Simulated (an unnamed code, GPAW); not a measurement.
**pyrazine between two Pd chains: relaxation, then transmission at several levels**

How well does pyrazine between two Pd chains conduct once its atoms have relaxed, and how much do cheaper levels lose?

Main program and level: GPAW 26.7.0 and the unnamed code; unnamed-code plane waves; relaxation of the junction with the lead ends held; PAW set soft_1, in the first sound run; inputs show where later runs differ.

## (1) The structure

The cell holds 26 atoms: 16 Pd, 2 N, 4 H and 4 C. Its edges and angles: a = 10.631 Å, b = 9.000 Å, c = 44.416 Å, α = 90.0°, β = 90.0°, γ = 90.0°. Regions: left lead, 8 atoms (8 Pd); channel, 10 atoms (2 N, 4 H and 4 C); right lead, 8 atoms (8 Pd). Vacuum lies along a and b. The structure is stacked along c, and the current runs across the ab planes.

## (2) Relaxing the atoms

Transmission follows bond lengths closely, so the atoms between the held lead ends are relaxed first, from a slightly shaken start that lets symmetry break.

Input file input.yaml:

```yaml
crystal:
  lattice:
    - [10.6314709932, 0.0, 0.0]
    - [0.0, 9.0, 0.0]
    - [0.0, 0.0, 44.4156502857]
  atoms:
    - { symbol: Pd, position: [0.5, 0.5, 0.0281432331] }
    - { symbol: Pd, position: [0.5, 0.5, 0.0844296993] }
    - { symbol: Pd, position: [0.5, 0.5, 0.1407161656] }
    - { symbol: Pd, position: [0.5, 0.5, 0.1970026318] }
    - { symbol: Pd, position: [0.5, 0.5, 0.253289098] }
    - { symbol: Pd, position: [0.5, 0.5, 0.3095755643] }
    - { symbol: Pd, position: [0.4945678321, 0.4899373492, 0.3666417983] }
    - { symbol: Pd, position: [0.5044098749, 0.5044317246, 0.4218583338] }
    - { symbol: "N", position: [0.4997943229, 0.4990282718, 0.4690024157] }
    - { symbol: H, position: [0.6967643439, 0.5001949824, 0.4721238833] }
    - { symbol: H, position: [0.3095347063, 0.5012480098, 0.4709123912] }
    - { symbol: C, position: [0.3923806939, 0.4985777975, 0.483331175] }
    - { symbol: C, position: [0.6016352311, 0.5004959935, 0.4837002782] }
    - { symbol: C, position: [0.3937608859, 0.4973328842, 0.516136027] }
    - { symbol: C, position: [0.6099057673, 0.501274304, 0.514783604] }
    - { symbol: H, position: [0.2999361479, 0.5071401962, 0.5283183034] }
    - { symbol: H, position: [0.7000864689, 0.4992077828, 0.5275579923] }
    - { symbol: "N", position: [0.5000107759, 0.4958890011, 0.5319534563] }
    - { symbol: Pd, position: [0.5046444026, 0.503004253, 0.5799460147] }
    - { symbol: Pd, position: [0.5010464631, 0.5011609938, 0.6335281948] }
    - { symbol: Pd, position: [0.5, 0.5, 0.6904244357] }
    - { symbol: Pd, position: [0.5, 0.5, 0.746710902] }
    - { symbol: Pd, position: [0.5, 0.5, 0.8029973682] }
    - { symbol: Pd, position: [0.5, 0.5, 0.8592838344] }
    - { symbol: Pd, position: [0.5, 0.5, 0.9155703007] }
    - { symbol: Pd, position: [0.5, 0.5, 0.9718567669] }
kpoints:
  mp_grid: { grid: [1, 1, 2] }
hamiltonian:
  xc: pbe
  pseudopotentials: { kind: paw, paw: { folder: soft_1 } }
scf:
  occupations: { method: fermi_dirac, width: 0.1 }
relax:
  f_tol: 0.03
  max_steps: 80
  constraints: [{ sites: [0, 1, 2, 3, 4, 5, 20, 21, 22, 23, 24, 25] }]
```

Command:

```bash
$ dft run input.yaml --threads 4 --pin off --max-ram 8192MiB --backend cpu --events-out ev --progress --plain --runs-dir out
```

Numbers of over 12 decimals in the logs are rounded to 6 here.

The log of the run:

```text
Engine: dft, aarch64-unknown-linux-gnu
Pseudopotentials: kind: paw
Pseudopotential: Pd, paw, valence charge 18, recommended cutoff 420 eV (normal), soft_1/Pd.paw
Pseudopotential: N, paw, valence charge 5, recommended cutoff 420 eV (normal), soft_1/N.paw
Pseudopotential: H, paw, valence charge 1, recommended cutoff 420 eV (normal), soft_1/H.paw
Pseudopotential: C, paw, valence charge 4, recommended cutoff 420 eV (normal), soft_1/C.paw
Functional definition: PBE
  parameter kappa = 0.804
  parameter beta = 0.066725
  exchange = pbe_x(kappa = kappa, mu = beta*pi^2/3)
  correlation = pbe_c(beta = beta)
Crystal: 26 atoms, lattice volume = 4249.833 Å³
Basis set: ecut = 420 eV, 83013 PW (Γ), exchange–correlation on 144×128×600 points (8 copies of the dense FFT grid, shifted against one another)
Bands: 191, of which v1, the nominal top of the filled ones, is band 159 counted from 1 (158 counted from 0)
Symmetry: 1 space group operations
Space group: P1 (ITA 1), of the structure as read, at distance tolerance 1.6e-4 Å
k-points: 2
Non-local potential: Pd, projectors of the file, l = 0: 2, l = 1: 2, l = 2: 2, l = 3: 1
Non-local potential: N, projectors of the file, l = 0: 2, l = 1: 2, l = 2: 1
Non-local potential: H, projectors of the file, l = 0: 2, l = 1: 1
Non-local potential: C, projectors of the file, l = 0: 2, l = 1: 2, l = 2: 1
PAW form: soft (Blöchl's): semilocal exchange-correlation on the pseudo side does not see the compensation charge
PAW one-centre angular grid: Pd, 590 points (default); XC on 64 Gauss nodes
PAW one-centre angular grid: N, 110 points (default); XC on 64 Gauss nodes
PAW one-centre angular grid: H, 110 points (default); XC on 64 Gauss nodes
PAW one-centre angular grid: C, 110 points (default); XC on 64 Gauss nodes
Initial density: superposition of atomic densities (neutral atoms: chi_scale 0, normalization atom)
Initial wavefunctions: pseudopotential atomic-orbital guess
Functional: x = pbe(κ = 0.804, μ = 0.219515), c = pbe(β = 0.066725)
SCF iter   1: F=—  HF=-113390.825913 eV  |F-HF|=—  |Δ(HF+E_count)|=         —  Δρ=5.18e-2  dr2=2.52e2  ethr=3.10e-3  ⟨swp⟩=12.0  Hψ=2002  notcnv=0
preconditioner: auto → LDOS  [metal: Δε(μ)=0.041 eV  Ē_g=4.105 eV  σ=0.100 eV  W_gap=0.10  n_scr=380 (ndim 8)  ℏωp=7.7 eV  f_vac=0.810  D(μ)=34.26/eV (n_scr^D=122)  β→1.0]
SCF iter   2: F=—  HF=-113391.137521 eV  |F-HF|=—  |Δ(HF+E_count)|=   3.12e-1  Δρ=5.27e-2  dr2=4.80e2  ethr=3.10e-3  ⟨swp⟩=11.0  Hψ=1693  notcnv=0
SCF iter   3: F=—  HF=-113362.014935 eV  |F-HF|=—  |Δ(HF+E_count)|=    2.91e1  Δρ=1.37e-2  dr2=1.20e1  ethr=3.10e-3  ⟨swp⟩=4.0  Hψ=987  notcnv=0  defer=26
SCF iter   4: F=—  HF=-113361.763376 eV  |F-HF|=—  |Δ(HF+E_count)|=   2.52e-1  Δρ=5.54e-3  dr2=2.31e0  ethr=3.10e-3  ⟨swp⟩=4.0  Hψ=641  notcnv=0  defer=16
SCF iter   5: F=—  HF=-113361.600568 eV  |F-HF|=—  |Δ(HF+E_count)|=   1.63e-1  Δρ=2.28e-3  dr2=5.43e-1  ethr=7.27e-4  ⟨swp⟩=2.5  Hψ=593  notcnv=0  defer=20
SCF iter   6: F=—  HF=-113361.601080 eV  |F-HF|=—  |Δ(HF+E_count)|=   5.11e-4  Δρ=1.20e-3  dr2=1.49e-1  ethr=1.71e-4  ⟨swp⟩=2.0  Hψ=479  notcnv=0  defer=20
SCF iter   7: F=—  HF=-113361.606058 eV  |F-HF|=—  |Δ(HF+E_count)|=   4.98e-3  Δρ=6.94e-4  dr2=5.60e-2  ethr=4.70e-5  ⟨swp⟩=2.0  Hψ=491  notcnv=0  defer=20
SCF iter   8: F=—  HF=-113361.606046 eV  |F-HF|=—  |Δ(HF+E_count)|=   1.26e-5  Δρ=3.95e-4  dr2=1.46e-2  ethr=1.76e-5  ⟨swp⟩=2.0  Hψ=364  notcnv=0  defer=20
SCF iter   9: F=—  HF=-113361.606736 eV  |F-HF|=—  |Δ(HF+E_count)|=   6.91e-4  Δρ=1.81e-4  dr2=3.03e-3  ethr=4.59e-6  ⟨swp⟩=2.0  Hψ=458  notcnv=0  defer=20
SCF iter  10: F=—  HF=-113361.606842 eV  |F-HF|=—  |Δ(HF+E_count)|=   1.05e-4  Δρ=8.59e-5  dr2=6.67e-4  ethr=9.54e-7  ⟨swp⟩=2.0  Hψ=413  notcnv=0  defer=20
SCF iter  11: F=—  HF=-113361.606937 eV  |F-HF|=—  |Δ(HF+E_count)|=   9.56e-5  Δρ=4.52e-5  dr2=1.82e-4  ethr=2.10e-7  ⟨swp⟩=2.0  Hψ=539  notcnv=0  defer=20
SCF iter  12: F=—  HF=-113361.606960 eV  |F-HF|=—  |Δ(HF+E_count)|=   2.25e-5  Δρ=2.17e-5  dr2=4.46e-5  ethr=5.73e-8  ⟨swp⟩=2.0  Hψ=463  notcnv=0  defer=20
SCF iter  13: F=-113361.606958 eV  HF=-113361.606965 eV  |F-HF|=6.99e-6  |Δ(HF+E_count)|=   5.66e-6  Δρ=1.23e-5  dr2=1.23e-5  ethr=7.08e-9  ⟨swp⟩=4.0  Hψ=1089  notcnv=0
SCF 1 converged in 13 iterations: F = -113361.606958 eV  dr2 = 1.23e-5
  greatest PAW one-centre occupation: 1.000 electrons in one spin orbital (limit 2), on the Pd atom at site 7 (counted from 0), in its partial waves of l = 0
relax step   1: F+E_penalty+E_count = -113361.60695843 eV  Δ(F+E_penalty+E_count) = +0.000e0 eV  max|allowed force component| = 6.058e0 eV/Å  Δτ_max = 0.0000 Å  (13 SCF iters, dr2 threshold 2.25e-5 eV, accepted)
Initial density: handed on by an earlier stage of this run
Initial wavefunctions: those handed on with the density
iter 1 solved again at ethr=1.62e-4 eV; its pass at ethr=3.10e-3 eV (dr2=5.15e-1 eV) is discarded
SCF iter   1: F=—  HF=-113362.196053 eV  |F-HF|=—  |Δ(HF+E_count)|=         —  Δρ=3.23e-3  dr2=5.53e-1  ethr=1.62e-4  ⟨swp⟩=2.0  Hψ=1464  notcnv=0  defer=16
preconditioner: auto → LDOS  [metal: Δε(μ)=0.028 eV  Ē_g=4.780 eV  σ=0.100 eV  W_gap=0.07  n_scr=380 (ndim 8)  ℏωp=7.8 eV  f_vac=0.801  D(μ)=50.30/eV (n_scr^D=232)  β→1.0]
SCF iter   2: F=—  HF=-113362.169966 eV  |F-HF|=—  |Δ(HF+E_count)|=   2.61e-2  Δρ=1.63e-3  dr2=1.54e-1  ethr=1.62e-4  ⟨swp⟩=3.0  Hψ=609  notcnv=0  defer=16
SCF iter   3: F=—  HF=-113362.141416 eV  |F-HF|=—  |Δ(HF+E_count)|=   2.86e-2  Δρ=5.97e-4  dr2=2.95e-2  ethr=4.85e-5  ⟨swp⟩=3.0  Hψ=604  notcnv=0  defer=16
SCF iter   4: F=—  HF=-113362.139593 eV  |F-HF|=—  |Δ(HF+E_count)|=   1.82e-3  Δρ=2.54e-4  dr2=5.88e-3  ethr=9.29e-6  ⟨swp⟩=2.0  Hψ=590  notcnv=0  defer=17
SCF iter   5: F=—  HF=-113362.139725 eV  |F-HF|=—  |Δ(HF+E_count)|=   1.32e-4  Δρ=1.38e-4  dr2=2.02e-3  ethr=1.85e-6  ⟨swp⟩=2.0  Hψ=395  notcnv=0  defer=17
SCF iter   6: F=—  HF=-113362.139898 eV  |F-HF|=—  |Δ(HF+E_count)|=   1.73e-4  Δρ=6.53e-5  dr2=3.64e-4  ethr=6.35e-7  ⟨swp⟩=1.0  Hψ=362  notcnv=0  defer=17
SCF iter   7: F=—  HF=-113362.139908 eV  |F-HF|=—  |Δ(HF+E_count)|=   1.02e-5  Δρ=3.48e-5  dr2=1.16e-4  ethr=1.14e-7  ⟨swp⟩=2.0  Hψ=381  notcnv=0  defer=17
SCF iter   8: F=-113362.139900 eV  HF=-113362.139919 eV  |F-HF|=1.88e-5  |Δ(HF+E_count)|=   1.10e-5  Δρ=1.88e-5  dr2=2.96e-5  ethr=3.14e-8  ⟨swp⟩=3.0  Hψ=1179  notcnv=0
SCF 2 converged in 8 iterations: F = -113362.139900 eV  dr2 = 2.96e-5
relax step   2: F+E_penalty+E_count = -113362.13990030 eV  Δ(F+E_penalty+E_count) = -5.329e-1 eV  max|allowed force component| = 2.241e0 eV/Å  Δτ_max = 0.0881 Å  (8 SCF iters, dr2 threshold 1.00e-4 eV, accepted)
[...]
SCF iter   6: F=-113362.286420 eV  HF=-113362.286469 eV  |F-HF|=4.90e-5  |Δ(HF+E_count)|=   6.82e-5  Δρ=3.19e-5  dr2=7.68e-5  ethr=3.14e-8  ⟨swp⟩=3.0  Hψ=1229  notcnv=0
SCF 3 converged in 6 iterations: F = -113362.286420 eV  dr2 = 7.68e-5
  greatest PAW one-centre occupation: 1.000 electrons in one spin orbital (limit 2), on the Pd atom at site 18 (counted from 0), in its partial waves of l = 0
relax step   3: F+E_penalty+E_count = -113362.28641963 eV  Δ(F+E_penalty+E_count) = -1.465e-1 eV  max|allowed force component| = 9.388e-1 eV/Å  Δτ_max = 0.2000 Å  (6 SCF iters, dr2 threshold 1.00e-4 eV, accepted)
[...]
relax step   4: F+E_penalty+E_count = -113362.34225721 eV  Δ(F+E_penalty+E_count) = -5.584e-2 eV  max|allowed force component| = 1.409e-1 eV/Å  Δτ_max = 0.1964 Å  (8 SCF iters, dr2 threshold 1.00e-4 eV, accepted)
[...]
relax step   5: F+E_penalty+E_count = -113362.36111804 eV  Δ(F+E_penalty+E_count) = -1.886e-2 eV  max|allowed force component| = 1.003e-1 eV/Å  Δτ_max = 0.2000 Å  (11 SCF iters, dr2 threshold 1.24e-6 eV, accepted)
[...]
relax step   6: F+E_penalty+E_count = -113362.36707356 eV  Δ(F+E_penalty+E_count) = -5.956e-3 eV  max|allowed force component| = 4.306e-2 eV/Å  Δτ_max = 0.1182 Å  (12 SCF iters, accepted)
[...]
relax step   7: F+E_penalty+E_count = -113362.36867854 eV  Δ(F+E_penalty+E_count) = -1.605e-3 eV  max|allowed force component| = 7.294e-3 eV/Å  Δτ_max = 0.0774 Å  (10 SCF iters, accepted)
SCF iter   1: F=—  HF=-113362.387565 eV  |F-HF|=—  |Δ(HF+E_count)|=         —  Δρ=1.56e-3  dr2=1.32e-1  ethr=3.53e-4  ⟨swp⟩=6.0  Hψ=1030  notcnv=0  defer=5
preconditioner: auto → LDOS  [metal: Δε(μ)=0.027 eV  Ē_g=4.750 eV  σ=0.100 eV  W_gap=0.07  n_scr=380 (ndim 8)  ℏωp=7.8 eV  f_vac=0.800  D(μ)=52.28/eV (n_scr^D=240)  β→1.0]
SCF iter   2: F=—  HF=-113362.379828 eV  |F-HF|=—  |Δ(HF+E_count)|=   7.74e-3  Δρ=8.33e-4  dr2=4.93e-2  ethr=4.15e-5  ⟨swp⟩=2.0  Hψ=778  notcnv=0  defer=13
SCF iter   3: F=—  HF=-113362.368699 eV  |F-HF|=—  |Δ(HF+E_count)|=   1.11e-2  Δρ=1.68e-4  dr2=3.18e-3  ethr=1.55e-5  ⟨swp⟩=2.0  Hψ=631  notcnv=0  defer=13
SCF iter   4: F=—  HF=-113362.368579 eV  |F-HF|=—  |Δ(HF+E_count)|=   1.19e-4  Δρ=7.25e-5  dr2=7.39e-4  ethr=1.00e-6  ⟨swp⟩=2.0  Hψ=570  notcnv=0  defer=13
SCF iter   5: F=—  HF=-113362.368649 eV  |F-HF|=—  |Δ(HF+E_count)|=   6.92e-5  Δρ=6.24e-5  dr2=2.39e-4  ethr=2.32e-7  ⟨swp⟩=2.0  Hψ=547  notcnv=0  defer=13
SCF iter   6: F=—  HF=-113362.368664 eV  |F-HF|=—  |Δ(HF+E_count)|=   1.51e-5  Δρ=2.58e-5  dr2=7.60e-5  ethr=7.52e-8  ⟨swp⟩=2.0  Hψ=550  notcnv=0  defer=13
SCF iter   7: F=—  HF=-113362.369186 eV  |F-HF|=—  |Δ(HF+E_count)|=   5.22e-4  Δρ=1.76e-5  dr2=2.77e-5  ethr=2.39e-8  ⟨swp⟩=2.0  Hψ=381  notcnv=0  defer=10
SCF iter   8: F=—  HF=-113362.369187 eV  |F-HF|=—  |Δ(HF+E_count)|=   8.65e-7  Δρ=6.51e-6  dr2=5.18e-6  ethr=8.70e-9  ⟨swp⟩=2.0  Hψ=548  notcnv=0  defer=9
SCF iter   9: F=—  HF=-113362.369188 eV  |F-HF|=—  |Δ(HF+E_count)|=   1.27e-6  Δρ=3.18e-6  dr2=1.05e-6  ethr=1.63e-9  ⟨swp⟩=2.0  Hψ=541  notcnv=0  defer=9
SCF iter  10: F=—  HF=-113362.369188 eV  |F-HF|=—  |Δ(HF+E_count)|=   3.71e-7  Δρ=1.99e-6  dr2=2.98e-7  ethr=3.32e-10  ⟨swp⟩=2.0  Hψ=558  notcnv=0  defer=9
SCF iter  11: F=-113362.369188 eV  HF=-113362.369188 eV  |F-HF|=6.98e-8  |Δ(HF+E_count)|=   9.81e-9  Δρ=1.01e-6  dr2=8.26e-8  ethr=3.14e-11  ⟨swp⟩=4.0  Hψ=1224  notcnv=0
SCF 8 converged in 11 iterations: F = -113362.369188 eV  dr2 = 8.26e-8
relax step   8: F+E_penalty+E_count = -113362.36918814 eV  Δ(F+E_penalty+E_count) = -5.096e-4 eV  max|allowed force component| = 1.505e-2 eV/Å  Δτ_max = 0.1185 Å  (11 SCF iters, accepted)
SCF converged after 11 iterations
Free energy (F): -113362.369188 eV
Harris-Foulkes:  -113362.369188 eV  (|F-HF|=6.98e-8)
Internal energy: -113360.722168 eV  (E = F + TS)
E sigma→0 (E₀):  -113361.545678 eV
Entropy (-TS):   -1.647020 eV (-63.347 meV/atom)
Fermi energy:    -3.515215 eV
--- Per-component energies (eV) ---
  E_band       = -8954.551890
  E_kinetic    = 7867.139569
  E_local      = -112535.517221  (includes V_loc(G=0)·N_el)
  E_nonlocal   = 6141.103904
  E_hartree    = 49849.984436
  E_xc         = -2505.656751
  E_vxc        = -3154.153925  (∫ρ·V_xc dr)
  E_paw        = -61675.201033  (= ΣΔE_a)
  E_vpaw       = -6973.097073  (= ΣTr[D̂ρ^β])
  E_aug_tail   = 0.001215  (compensation charges beyond the density's cutoff)
  E_ewald      = -502.576287
  E_smearing   = -1.647020  (= −TS)
  E_closure    = 0.000000  (closes the sum)
  Σ components = -113362.369188   (vs F -113362.369188, Δ=0.00e0)
--- Forces (eV/Å), atoms counted from 1 ---
  atom   1  Pd     0.00059817     0.00005915    -0.00223316
  atom   2  Pd     0.00062084     0.00001886    -0.00709213
  atom   3  Pd     0.00088042     0.00003872     0.02938688
  atom   4  Pd     0.00350239     0.00025559    -0.02638796
  atom   5  Pd    -0.01759927    -0.00149250     0.02399207
  atom   6  Pd     0.00609407    -0.00002693     0.09774394
  atom   7  Pd     0.01505137     0.00262183     0.00881038
  atom   8  Pd    -0.01427927    -0.00017552    -0.01305998
  atom   9  N      0.01349935     0.00206653     0.00841887
  atom  10  H     -0.00833723    -0.00047334    -0.00595710
  atom  11  H     -0.00384181     0.00123792     0.00007886
  atom  12  C      0.00464604    -0.00679191    -0.01361358
  atom  13  C      0.00353772     0.00150816     0.00093491
  atom  14  C      0.00026024     0.00568821     0.01150832
  atom  15  C      0.00082744    -0.00376404    -0.00232452
  atom  16  H     -0.00292578    -0.00196647     0.00027335
  atom  17  H     -0.00662674     0.00115447     0.00493956
  atom  18  N      0.00714905    -0.00009957    -0.01059729
  atom  19  Pd    -0.00638649    -0.00017022     0.01248266
  atom  20  Pd     0.00508460    -0.00003927    -0.01045455
  atom  21  Pd     0.00763589     0.00023680    -0.09021279
  atom  22  Pd    -0.01523322     0.00007654    -0.02108900
  atom  23  Pd     0.00342334     0.00006077     0.02306501
  atom  24  Pd     0.00119187     0.00001453    -0.02802214
  atom  25  Pd     0.00068713     0.00000381     0.00729431
  atom  26  Pd     0.00050856    -0.00000357     0.00211895
  max |Σ_I F_I| component: 3.86e-5 eV/Å
--- Relaxed structure (8 steps of the walk, 8 accepted, 0 SCFs on fresh bases) ---
  F+E_penalty+E_count = -113362.36918814 eV   max|allowed force component| = 1.505e-2 eV/Å
  atoms:
    - { symbol: Pd, position: [0.500000, 0.5, 0.0281432331] }
    - { symbol: Pd, position: [0.500000, 0.5, 0.0844296993] }
    - { symbol: Pd, position: [0.500000, 0.5, 0.1407161656] }
    - { symbol: Pd, position: [0.500000, 0.5, 0.1970026318] }
    - { symbol: Pd, position: [0.500000, 0.5, 0.253289] }
    - { symbol: Pd, position: [0.500000, 0.5, 0.3095755643] }
    - { symbol: Pd, position: [0.445140, 0.495687, 0.364934] }
    - { symbol: Pd, position: [0.512387, 0.500593, 0.420238] }
    - { symbol: N, position: [0.507871, 0.500625, 0.467589] }
    - { symbol: H, position: [0.703863, 0.502521, 0.471949] }
    - { symbol: H, position: [0.312178, 0.498784, 0.472001] }
    - { symbol: C, position: [0.400754, 0.499665, 0.484302] }
    - { symbol: C, position: [0.615241, 0.501678, 0.484245] }
    - { symbol: C, position: [0.400949, 0.499624, 0.515587] }
    - { symbol: C, position: [0.615432, 0.501740, 0.515504] }
    - { symbol: H, position: [0.312510, 0.498860, 0.527945] }
    - { symbol: H, position: [0.704181, 0.502575, 0.527746] }
    - { symbol: N, position: [0.508256, 0.500681, 0.532228] }
    - { symbol: Pd, position: [0.513086, 0.500680, 0.579570] }
    - { symbol: Pd, position: [0.447684, 0.499771, 0.634965] }
    - { symbol: Pd, position: [0.500000, 0.5, 0.690424] }
    - { symbol: Pd, position: [0.500000, 0.5, 0.746710902] }
    - { symbol: Pd, position: [0.500000, 0.5, 0.8029973682] }
    - { symbol: Pd, position: [0.500000, 0.5, 0.8592838344] }
    - { symbol: Pd, position: [0.500000, 0.5, 0.9155703007] }
    - { symbol: Pd, position: [0.500000, 0.5, 0.9718567669] }
```

Elapsed: 3.3 min, on 4 threads of Arm Neoverse V2, shared host; peak memory 6.7 GiB; 13 min of CPU time.

Relaxation path:

```csv
step,energy less that of the first step (eV),largest force component (eV/Å)
1,0.0000,6.0580
2,-0.5329,2.2407
3,-0.6795,0.9388
4,-0.7353,0.1409
5,-0.7542,0.1003
6,-0.7601,0.0431
7,-0.7617,0.0073
8,-0.7622,0.0151
```

The atoms that moved most (Å):

```csv
atom,dx,dy,dz,length
Pd20,-0.567,-0.013,0.064,0.571
Pd7,-0.525,0.052,-0.076,0.533
H16,0.134,-0.075,-0.017,0.154
C13,0.145,0.011,0.024,0.147
Pd8,0.085,-0.035,-0.072,0.116
N9,0.086,0.014,-0.063,0.107
C12,0.089,0.010,0.043,0.099
N18,0.088,0.043,0.012,0.098
```

This step gave:

```
free energy         : -113362.3692 eV
smearing term TS    : 1.647 eV
symmetry operations : 1
```

The relaxation lowered the energy of the cell by 0.762 eV.

(Continued in part 2 of 3.)

[Logs are printed without paths, hosts, clocks, repeated set-up lines and the standing remarks that a program may print on its own settings, such as how far it seeks lower states.]

[Hosts, paths, dates, database ids (printed as entryN), source tags and the programs' standing remarks are cut or masked in the printed files.]
